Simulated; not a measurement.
Theory: DFT PBE, scalar-relativistic, plane waves, PAW. All cells share a 420 eV cutoff and Γ-centred k meshes spaced at most about 0.3 Å⁻¹ (about 0.25 or finer for metals, 2π included). Spin is collinear.

Temperature and zero-point effects are left out.

Two relaxed structures of YF4:

1. (parallel moments up to 0.3 μB) Space group Im-3m (No. 229), cubic, a = 5.266 Å. Y has 8 F at 2.28 Å; around F lie 2 Y at 2.28 Å and 6 F at 2.63 Å.

2. (parallel moments up to 0.4 μB) Space group P-3m1 (No. 164), trigonal, a = 3.835 Å, c = 5.519 Å. Y is surrounded by 6 F at 2.29 Å and 6 F at 2.83 Å; F on its first site has 3 Y at 2.29 Å, 1 F at 2.35 Å and 6 F at 2.50–2.51 Å; F on its second site has 1 F at 2.35 Å, 3 F at 2.50 Å and 3 Y at 2.83 Å.

**Question.** Which would you expect to be lower, and how large is the difference?

**Answer.** Cell 1 is lower, by 0.33 eV/atom. Cell 1 has space group Im-3m (No. 229), 14.6 Å³/atom and no gap on its mesh; cell 2 has space group P-3m1 (No. 164), 14.1 Å³/atom and no gap. Counting F atoms around Y (those within 1.25 times the shortest such distance or 1.15 times the sum of covalent radii; a plus sign parts nearer from farther groups), cell 1 has Y 8 and cell 2 has Y 6+6. Both come from invented guesses.

Weakly bound directions are ill-defined at this level, which has no dispersion term (P-3m1), and this can change margins and order among such cells. The magnetic state reached may not be the lowest. Cells relaxed within their symmetry can be saddle points. Some types were kept out of the candidates beforehand, so the set may lack a known form.
